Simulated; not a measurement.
# CuO (P6_3/mmc): further runs

One crystal, CuO, is run at these levels: LDA, LDA+U; tasks: projected density of states.

Program: an electronic-structure code. These are calculated values, not measurements. Logs are shortened: lines on timing, memory, paths and dates and some standing lists are left out, and cuts for length are marked.

### 1 The structure

The structure is hexagonal, space group P6_3/mmc (No. 194). The conventional cell has a = 3.180 Å, b = 3.180 Å, c = 4.431 Å, α = 90.00°, β = 90.00°, γ = 120.00°. Cu (site symmetry -3m) has 6 O at 2.14 Å and 2 Cu at 2.22 Å as nearest neighbours. Around O (site symmetry -6m2) lie 6 Cu at 2.14 Å.

Measurements of this composition are mostly on another form, of space group No. 15.

### 2 Projected density of states, LDA

File input.yaml:

```yaml
crystal:
  lattice:
    - [3.1795331, 0.0, 0.0]
    - [-1.58976655, 2.75355644, 0.0]
    - [0.0, 0.0, 4.43149073]
  atoms:
    - { symbol: Cu, position: [0.0, 0.0, 0.0] }
    - { symbol: Cu, position: [0.0, 0.0, 0.5] }
    - { symbol: O, position: [0.3333333333, 0.6666666667, 0.25] }
    - { symbol: O, position: [0.6666666667, 0.3333333333, 0.75] }
hamiltonian:
  xc: lda
  pseudopotentials: { kind: paw }
kpoints:
  mp_grid: { grid: [10, 10, 6] }
scf:
  occupations: { method: fermi_dirac, width: 0.05 }
  n_extra_bands: 10
output:
  forces: true
  stress: true
  eigenvalues: true
  dos: { projected: true, de: 0.05, nscf_kmesh: { grid: [15, 15, 9] } }
  write_density: true
  write_potential: true
  elf: true
  volumetric_format: npy
```

Potentials or basis: built-in PAW.

Command:

```console
$ dft run input.yaml --threads 2 --pin off --max-ram 5632MiB --backend cpu --events-out ev --progress --plain --runs-dir out
```

Log:

```text
Warning: RAYON_NUM_THREADS=2 ignored (pool sized by the plan → 2); use --threads N
scf.n_extra_bands = 10 over 25 filled bands (N_el = 50.0): the run solves 35 bands
Engine: dft, aarch64-unknown-linux-gnu
Pseudopotentials: kind: paw
Pseudopotential: Cu, paw, valence charge 19, recommended cutoff 420 eV (normal), Cu.paw
Pseudopotential: O, paw, valence charge 6, recommended cutoff 420 eV (normal), O.paw
Functional definition: SPW92
  exchange = slater_x
  correlation = pw_c
Crystal: 4 atoms, lattice volume = 38.798 Å³
Basis set: ecut = 420 eV, 759 PW (Γ)
Bands: 35, of which v1, the nominal top of the filled ones, is band 25 counted from 1 (24 counted from 0)
Symmetry: 24 space group operations
Space group: P63/mmc (ITA 194), of the structure as read, at distance tolerance 3.4e-5 Å
k-points: 56 of 600
Non-local potential: Cu, projectors of the file, l = 0: 3, l = 1: 2, l = 2: 3, l = 3: 1
Non-local potential: O, projectors of the file, l = 0: 2, l = 1: 2, l = 2: 1
PAW form: soft (Blöchl's): semilocal exchange-correlation on the pseudo side does not see the compensation charge
PAW frozen core: Cu, regenerated for the run's functional, and the local potential with it (the file was generated under x = pbe(κ = 0.804, μ = 0.2195149727645171), c = pbe(β = 0.06672455060314922))
PAW frozen core: O, regenerated for the run's functional, and the local potential with it (the file was generated under x = pbe(κ = 0.804, μ = 0.2195149727645171), c = pbe(β = 0.06672455060314922))
PAW one-centre angular grid: Cu, 590 points (default); XC on 64 Gauss nodes
PAW one-centre angular grid: O, 110 points (default); XC on 64 Gauss nodes
Initial density: superposition of atomic densities (neutral atoms: chi_scale 0, normalization atom), corrected by the library's trained network
Initial wavefunctions: pseudopotential atomic-orbital guess
Functional: x = slater, c = lda
SCF iter   1: F=—  HF=-14217.797094 eV  |F-HF|=—  |Δ(HF+E_count)|=         —  Δρ=2.48e-2  dr2=2.13e-1  ethr=1.77e-3  ⟨swp⟩=5.6  Hψ=7447  notcnv=0  defer=22
preconditioner: auto → LDOS  [metal: Δε(μ)=0.022 eV  Ē_g=15.396 eV  σ=0.050 eV  W_gap=0.11  n_scr=22 (ndim 8)  ℏωp=34.8 eV  f_vac=0.034  D(μ)=2.98/eV (n_scr^D=34)  β→1.0]
SCF iter   2: F=—  HF=-14217.834628 eV  |F-HF|=—  |Δ(HF+E_count)|=   3.75e-2  Δρ=3.71e-2  dr2=2.69e-1  ethr=4.25e-4  ⟨swp⟩=2.1  Hψ=4144  notcnv=0  defer=84
SCF iter   3: F=—  HF=-14217.749817 eV  |F-HF|=—  |Δ(HF+E_count)|=   8.48e-2  Δρ=1.37e-2  dr2=4.75e-2  ethr=4.25e-4  ⟨swp⟩=2.0  Hψ=3099  notcnv=0  defer=84
SCF iter   4: F=—  HF=-14217.740783 eV  |F-HF|=—  |Δ(HF+E_count)|=   9.03e-3  Δρ=5.27e-3  dr2=7.74e-3  ethr=9.50e-5  ⟨swp⟩=2.2  Hψ=2847  notcnv=0  defer=84
SCF iter   5: F=—  HF=-14217.739434 eV  |F-HF|=—  |Δ(HF+E_count)|=   1.35e-3  Δρ=5.23e-4  dr2=5.27e-5  ethr=1.55e-5  ⟨swp⟩=1.8  Hψ=2354  notcnv=0  defer=84
SCF iter   6: F=—  HF=-14217.739421 eV  |F-HF|=—  |Δ(HF+E_count)|=   1.33e-5  Δρ=4.39e-5  dr2=3.20e-7  ethr=1.05e-7  ⟨swp⟩=2.3  Hψ=2637  notcnv=0  defer=84
SCF iter   7: F=-14217.739421 eV  HF=-14217.739421 eV  |F-HF|=1.31e-8  |Δ(HF+E_count)|=   1.29e-7  Δρ=6.40e-6  dr2=8.71e-9  ethr=2.00e-10  ⟨swp⟩=11.5  Hψ=13139  notcnv=0
SCF 1 converged in 7 iterations: F = -14217.739421 eV  dr2 = 8.71e-9
NSCF: frozen V_eff on 135 k-points
SCF converged after 7 iterations
Free energy (F): -14217.739421 eV
Harris-Foulkes:  -14217.739421 eV  (|F-HF|=1.31e-8)
Internal energy: -14217.711792 eV  (E = F + TS)
E sigma→0 (E₀):  -14217.725607 eV
Entropy (-TS):   -0.027629 eV (-6.907 meV/atom)
Fermi energy:    12.083255 eV
--- Per-component energies (eV) ---
  E_band       = -834.466968
  E_kinetic    = 939.117668
  E_local      = -9618.847438  (includes V_loc(G=0)·N_el)
  E_nonlocal   = 896.109039
  E_hartree    = 4171.098932
  E_xc         = -319.649816
  E_vxc        = -412.904676  (∫ρ·V_xc dr)
  E_paw        = -3481.819726  (= ΣΔE_a)
  E_vpaw       = -980.138893  (= ΣTr[D̂ρ^β])
  E_aug_tail   = 0.004975  (compensation charges beyond the density's cutoff)
  E_ewald      = -6804.818589
  E_core_change = 1.093163  (= ΣΔE_core)
  E_smearing   = -0.027629  (= −TS)
  E_closure    = 0.000000  (closes the sum)
  Σ components = -14217.739421   (vs F -14217.739421, Δ=0.00e0)
--- Forces (eV/Å), atoms counted from 1 ---
  atom   1  Cu     0.00000000    -0.00000000     0.00000000
  atom   2  Cu     0.00000000    -0.00000000     0.00000000
  atom   3  O      0.00000000    -0.00000000     0.00000000
  atom   4  O     -0.00000000     0.00000000     0.00000000
  max |Σ_I F_I| component: 2.78e-17 eV/Å
--- Stress (GPa, compression-positive) ---
      -24.406753       0.000000      -0.000000
        0.000000     -24.406753      -0.000000
       -0.000000      -0.000000      19.088388
  P = ⅓ Tr σ = -9.9084 GPa (-99.084 kbar)
--- Band table (eV; the first three rows and the last of 56) ---
  k-point 0: bands = ["-99.3657", "-99.3318", "-57.4078", "-57.1435", "-57.1435", "-57.1302", "-57.1160", "-57.1160", "-6.8976", "-5.2375", "5.4492", "6.6783", "6.6783", "7.7712", "9.1358", "9.1358", "9.5670", "9.5670", "9.8390", "9.8390", "10.5037", "10.6310", "10.6310", "11.9811", "12.6860", "12.6860", "13.4418", "16.9999", "23.2834", "24.0822", "24.0822", "29.4162", "29.9946", "30.4682", "30.4682"]
  k-point 1: bands = ["-99.3634", "-99.3341", "-57.3894", "-57.1489", "-57.1416", "-57.1416", "-57.1178", "-57.1178", "-6.8029", "-5.3709", "5.6909", "6.7828", "6.7828", "7.9315", "8.9398", "8.9398", "9.2136", "9.2136", "9.9423", "10.1903", "10.1903", "10.7981", "10.7981", "11.6044", "12.6017", "12.6017", "14.0435", "17.0310", "23.4714", "24.2640", "24.2640", "28.6380", "28.6380", "29.6961", "29.8911"]
  k-point 2: bands = ["-99.3572", "-99.3403", "-57.3389", "-57.2001", "-57.1366", "-57.1366", "-57.1229", "-57.1229", "-6.5347", "-5.7142", "6.3573", "7.0890", "7.0890", "8.0897", "8.2124", "8.2124", "9.2268", "9.4309", "9.4309", "10.0498", "10.0498", "10.7202", "11.3739", "11.3739", "12.3483", "12.3483", "15.1525", "16.8445", "24.2742", "24.8114", "24.8114", "27.0107", "27.0107", "28.2682", "30.2453"]
  k-point 55: bands = ["-99.3484", "-99.3484", "-57.2689", "-57.2689", "-57.1340", "-57.1340", "-57.1330", "-57.1330", "-5.5298", "-5.5298", "5.9198", "5.9198", "6.6997", "6.6997", "7.8854", "7.8854", "9.6393", "9.6393", "9.8863", "9.8863", "10.2707", "10.2707", "10.6193", "10.6193", "12.5104", "12.5104", "19.0164", "19.0164", "21.8546", "21.8546", "23.1318", "23.1318", "28.8251", "28.8251", "31.7956"]
```

It took 5.8 s on 2 threads of Arm Neoverse V2, shared host; peak memory 0.35 GiB.

What came out:

```yaml
Free_energy: -14217.7394 eV
Pressure: -9.9 GPa
Band_gap_on_the_k_mesh: none (metal or under the smearing width)
Density_of_states_at_the_Fermi_level: 3.70 states/eV per cell
```

Stress tensor (GPa, compression positive):
```
-24.41   0.00   0.00
  0.00 -24.41   0.00
  0.00   0.00  19.09
```

States per cell in windows of 0.5 eV (zero at the Fermi level; states under -8 eV left out):
```
from (eV)  total  Cu 3d  O 2p  Cu 4s  O 2s
     -8.0   0.00   0.00  0.00   0.00  0.00
     -7.5   0.13   0.03  0.07   0.03  0.00
     -7.0   0.78   0.14  0.46   0.16  0.01
     -6.5   1.43   0.27  0.95   0.19  0.02
     -6.0   1.27   0.33  0.81   0.09  0.01
     -5.5   1.76   0.70  0.98   0.05  0.01
     -5.0   2.04   0.76  1.19   0.05  0.01
     -4.5   3.04   1.26  1.71   0.02  0.01
     -4.0   1.77   0.97  0.77   0.01  0.00
     -3.5   0.91   0.68  0.22   0.00  0.00
     -3.0   0.99   0.85  0.12   0.01  0.00
     -2.5   4.17   3.78  0.31   0.04  0.02
     -2.0   4.71   4.20  0.41   0.03  0.05
     -1.5   3.14   2.52  0.49   0.04  0.06
     -1.0   1.95   1.28  0.59   0.02  0.03
     -0.5   1.82   1.00  0.77   0.01  0.02
      0.0   2.06   0.99  1.05   0.01  0.01
      0.5   0.03   0.02  0.02   0.00  0.00
      1.0   0.00   0.00  0.00   0.00  0.00
      1.5   0.01   0.00  0.00   0.01  0.00
      2.0   0.03   0.00  0.00   0.01  0.01
      2.5   0.05   0.00  0.01   0.02  0.01
      3.0   0.07   0.00  0.02   0.04  0.02
      3.5   0.11   0.00  0.03   0.06  0.02
      4.0   0.15   0.00  0.04   0.08  0.02
      4.5   0.24   0.01  0.06   0.13  0.03
      5.0   0.40   0.01  0.09   0.22  0.03
      5.5   0.70   0.01  0.13   0.40  0.03
      6.0   0.80   0.01  0.15   0.46  0.02
      6.5   0.77   0.01  0.15   0.44  0.01
      7.0   0.40   0.00  0.05   0.17  0.00
      7.5   0.17   0.00  0.01   0.06  0.00
```

Caveat: the pressure holds a Pulay correction of +1.0 GPa for the finite cutoff; the run has no spin polarisation; semilocal functionals often make such compounds metallic where correlation or magnetic order opens a gap, which also shifts bond lengths; the PAW data sets come from PBE, with cores solved anew for the run's functional, which leaves a small shift of forces and pressure. With open d or f shells a metallic result of LDA can be an artefact of self-interaction; +U or a hybrid may open a gap.

### 3 Projected density of states, LDA+U

input.yaml, as its differences from that of step 2:

```diff
@@ -13,2 +13,3 @@
   pseudopotentials: { kind: paw }
+  hubbard: { sites: [{ species: Cu, l: d, u_eff: 1.0 }] }
 kpoints:
@@ -23,5 +24 @@
   dos: { projected: true, de: 0.05, nscf_kmesh: { grid: [15, 15, 9] } }
-  write_density: true
-  write_potential: true
-  elf: true
-  volumetric_format: npy
```

Potentials or basis: built-in PAW.

Command:

```console
$ dft run input.yaml --threads 2 --pin off --max-ram 5632MiB --backend cpu --events-out ev --progress --plain --runs-dir out
```

Log:

```text
Warning: RAYON_NUM_THREADS=2 ignored (pool sized by the plan → 2); use --threads N
Cu: projections on atomic orbitals take those of the free atom [Ne] 3s2 3p6 3d10 4s1, of charge +0.00 (hamiltonian.pseudopotentials.projection_atoms); the dataset's partial waves leave at most 2.0e-6 of an orbital's norm unspanned inside its sphere
O: projections on atomic orbitals take those of the free atom [He] 2s2 2p4, of charge +0.00 (hamiltonian.pseudopotentials.projection_atoms); the dataset's partial waves leave at most 1.9e-8 of an orbital's norm unspanned inside its sphere
scf.n_extra_bands = 10 over 25 filled bands (N_el = 50.0): the run solves 35 bands
Engine: dft, aarch64-unknown-linux-gnu
Pseudopotentials: kind: paw
Pseudopotential: Cu, paw, valence charge 19, recommended cutoff 420 eV (normal), Cu.paw
Pseudopotential: O, paw, valence charge 6, recommended cutoff 420 eV (normal), O.paw
Functional definition: SPW92
  exchange = slater_x
  correlation = pw_c
Crystal: 4 atoms, lattice volume = 38.798 Å³
Basis set: ecut = 420 eV, 759 PW (Γ)
Bands: 35, of which v1, the nominal top of the filled ones, is band 25 counted from 1 (24 counted from 0)
Symmetry: 24 space group operations
Space group: P63/mmc (ITA 194), of the structure as read, at distance tolerance 3.4e-5 Å
k-points: 56 of 600
Non-local potential: Cu, projectors of the file, l = 0: 3, l = 1: 2, l = 2: 3, l = 3: 1
Non-local potential: O, projectors of the file, l = 0: 2, l = 1: 2, l = 2: 1
PAW form: soft (Blöchl's): semilocal exchange-correlation on the pseudo side does not see the compensation charge
PAW frozen core: Cu, regenerated for the run's functional, and the local potential with it (the file was generated under x = pbe(κ = 0.804, μ = 0.2195149727645171), c = pbe(β = 0.06672455060314922))
PAW frozen core: O, regenerated for the run's functional, and the local potential with it (the file was generated under x = pbe(κ = 0.804, μ = 0.2195149727645171), c = pbe(β = 0.06672455060314922))
PAW one-centre angular grid: Cu, 590 points (default); XC on 64 Gauss nodes
PAW one-centre angular grid: O, 110 points (default); XC on 64 Gauss nodes
Initial density: superposition of atomic densities (chi_scale 0.1, normalization cell, long waves of neutral atoms under a Hubbard term (reshape's long-wave potential 0.00 eV rms, cloud 1.98 Å wide))
Initial wavefunctions: pseudopotential atomic-orbital guess
Functional: x = slater, c = lda
SCF iter   1: F=—  HF=-14217.508841 eV  |F-HF|=—  |Δ(HF+E_count)|=         —  Δρ=9.40e-2  dr2=2.66e0  ethr=3.10e-3  ⟨swp⟩=5.2  Hψ=7299  notcnv=0  defer=14
preconditioner: auto → Kerker (q_TF=auto, 2.846 Å⁻¹)  [metal: Δε(μ)=0.008 eV  Ē_g=15.897 eV  σ=0.050 eV  W_gap=0.04  n_scr=22 (ndim 8)  ℏωp=34.8 eV  f_vac=0.006  D(μ)=2.76/eV (n_scr^D=22)]
[... 13 lines left out ...]
Free energy (F): -14217.277086 eV
Harris-Foulkes:  -14217.277086 eV  (|F-HF|=4.49e-10)
Internal energy: -14217.250827 eV  (E = F + TS)
E sigma→0 (E₀):  -14217.263957 eV
Entropy (-TS):   -0.026259 eV (-6.565 meV/atom)
Fermi energy:    11.927473 eV
--- Per-component energies (eV) ---
  E_band       = -839.431573
  E_kinetic    = 939.511297
  E_local      = -9625.044480  (includes V_loc(G=0)·N_el)
  E_nonlocal   = 898.448654
  E_hartree    = 4176.490875
  E_xc         = -319.482376
  E_vxc        = -412.685287  (∫ρ·V_xc dr)
  E_hubbard    = 0.451729  (on-site DFT+U / exact-exchange correction)
  E_vhub       = -8.594325  (the Hubbard potential's part of the band-sum identity)
  E_paw        = -3483.906069  (= ΣΔE_a)
  E_vpaw       = -984.052841  (= ΣTr[D̂ρ^β])
  E_aug_tail   = 0.004968  (compensation charges beyond the density's cutoff)
  E_ewald      = -6804.818589
  E_core_change = 1.093163  (= ΣΔE_core)
  E_smearing   = -0.026259  (= −TS)
  E_closure    = -0.000000  (closes the sum)
  Σ components = -14217.277086   (vs F -14217.277086, Δ=0.00e0)
--- Forces (eV/Å), atoms counted from 1 ---
  atom   1  Cu     0.00000000     0.00000000     0.00000000
  atom   2  Cu     0.00000000     0.00000000     0.00000000
  atom   3  O      0.00000000    -0.00000000     0.00000000
  atom   4  O      0.00000000     0.00000000     0.00000000
  max |Σ_I F_I| component: 2.78e-17 eV/Å
--- Stress (GPa, compression-positive) ---
      -23.868463      -0.000000      -0.000000
        0.000000     -23.868463      -0.000000
       -0.000000      -0.000000      19.163390
  P = ⅓ Tr σ = -9.5245 GPa (-95.245 kbar)
--- Band table (eV; the first three rows and the last of 56) ---
  k-point 0: bands = ["-99.2259", "-99.1928", "-57.2697", "-57.0083", "-57.0083", "-56.9912", "-56.9807", "-56.9807", "-6.9496", "-5.2991", "5.3346", "6.4921", "6.4921", "7.4139", "8.7562", "8.7562", "9.5084", "9.5084", "9.5159", "9.5159", "10.3077", "10.3077", "10.4385", "11.7017", "12.5368", "12.5368", "13.4253", "17.0081", "23.2705", "24.0930", "24.0930", "29.4260", "30.0218", "30.4932", "30.4932"]
  k-point 1: bands = ["-99.2235", "-99.1948", "-57.2513", "-57.0100", "-57.0065", "-57.0065", "-56.9826", "-56.9826", "-6.8553", "-5.4317", "5.5746", "6.5975", "6.5975", "7.5736", "8.7778", "8.7778", "8.8339", "8.8339", "9.8601", "9.8601", "9.8863", "10.5844", "10.5844", "11.3264", "12.4521", "12.4521", "14.0205", "17.0332", "23.4622", "24.2764", "24.2764", "28.6593", "28.6593", "29.7064", "29.9175"]
  k-point 2: bands = ["-99.2172", "-99.2006", "-57.2008", "-57.0615", "-57.0015", "-57.0015", "-56.9877", "-56.9877", "-6.5887", "-5.7731", "6.2343", "6.9068", "6.9068", "7.7922", "8.0416", "8.0416", "9.0510", "9.0510", "9.1195", "9.6760", "9.6760", "10.4483", "11.2100", "11.2100", "12.1970", "12.1970", "15.1262", "16.8328", "24.2724", "24.8273", "24.8273", "27.0320", "27.0320", "28.2778", "30.2576"]
  k-point 55: bands = ["-99.2083", "-99.2083", "-57.1307", "-57.1307", "-56.9990", "-56.9990", "-56.9979", "-56.9979", "-5.6102", "-5.6102", "5.7986", "5.7986", "6.6232", "6.6232", "7.7070", "7.7070", "9.2921", "9.2921", "9.5257", "9.5257", "10.0016", "10.0016", "10.3402", "10.3402", "12.3666", "12.3666", "19.0111", "19.0111", "21.8491", "21.8491", "23.1099", "23.1099", "28.8537", "28.8537", "31.8055"]
Occupation matrices written to <dir>
```

Run time: 6.9 s. Hardware: 2 threads of Arm Neoverse V2, shared host; peak memory 0.37 GiB.

What came out:

| Item | Value |
| --- | --- |
| Free energy | -14217.2771 eV |
| Pressure | -9.5 GPa |
| Band gap on the k mesh | none (metal or under the smearing width) |
| Density of states at the Fermi level | 3.62 states/eV per cell |

Levels at points of the mesh, in eV from the Fermi level:
```csv
k point,band 23,band 24,band 25,band 26,band 27,band 28
"(0.00, 0.00, 0.00)",-1.49,-0.23,0.61,0.61,1.50,5.08
"(0.00, 0.00, -0.50)",-0.15,-0.15,-0.15,-0.15,4.23,4.23
"(0.00, -0.50, 0.00)",-1.65,-1.42,0.35,0.50,6.67,6.77
"(0.00, -0.50, -0.50)",-0.57,-0.57,-0.55,-0.55,5.90,5.90
```

States per cell in windows of 0.5 eV (zero at the Fermi level; states under -8 eV left out):
```
from (eV)  total  Cu 3d  O 2p  Cu 4s  O 2s
     -8.0   0.00   0.00  0.00   0.00  0.00
     -7.5   0.18   0.04  0.09   0.04  0.00
     -7.0   0.80   0.16  0.47   0.16  0.01
     -6.5   1.53   0.33  0.99   0.18  0.02
     -6.0   1.30   0.41  0.78   0.08  0.01
     -5.5   1.98   0.86  1.04   0.05  0.01
     -5.0   2.01   0.85  1.09   0.04  0.01
     -4.5   3.86   1.87  1.90   0.02  0.01
     -4.0   1.00   0.61  0.37   0.00  0.00
     -3.5   0.97   0.77  0.18   0.00  0.00
     -3.0   1.56   1.43  0.11   0.01  0.01
     -2.5   5.53   4.97  0.46   0.05  0.03
     -2.0   3.73   3.15  0.48   0.03  0.05
     -1.5   2.31   1.61  0.58   0.04  0.06
     -1.0   1.76   1.05  0.64   0.02  0.03
     -0.5   1.72   0.86  0.82   0.01  0.01
      0.0   1.75   0.79  0.94   0.01  0.00
      0.5   0.00   0.00  0.00   0.00  0.00
      1.0   0.00   0.00  0.00   0.00  0.00
      1.5   0.01   0.00  0.00   0.01  0.00
      2.0   0.03   0.00  0.00   0.01  0.01
      2.5   0.05   0.00  0.01   0.02  0.01
      3.0   0.07   0.00  0.02   0.04  0.02
      3.5   0.11   0.00  0.03   0.05  0.02
      4.0   0.15   0.00  0.04   0.08  0.02
      4.5   0.23   0.01  0.06   0.13  0.03
      5.0   0.38   0.01  0.08   0.21  0.03
      5.5   0.65   0.01  0.12   0.37  0.03
      6.0   0.80   0.01  0.15   0.46  0.02
      6.5   0.77   0.01  0.15   0.44  0.01
      7.0   0.45   0.00  0.06   0.20  0.00
      7.5   0.19   0.00  0.01   0.06  0.00
```

Eigenvalues of the final occupation matrices:
```csv
site,spin,trace,eigenvalues
site 1,1,4.75,0.89 0.89 0.98 0.99 0.99
site 2,1,4.75,0.89 0.89 0.98 0.99 0.99
```

Caveat: the pressure holds a Pulay correction of +1.0 GPa for the finite cutoff; the run has no spin polarisation; U without spin polarisation on a metal has little footing; the PAW data sets come from PBE, with cores solved anew for the run's functional, which leaves a small shift of forces and pressure.

(Part 1 of 2 ends here.)
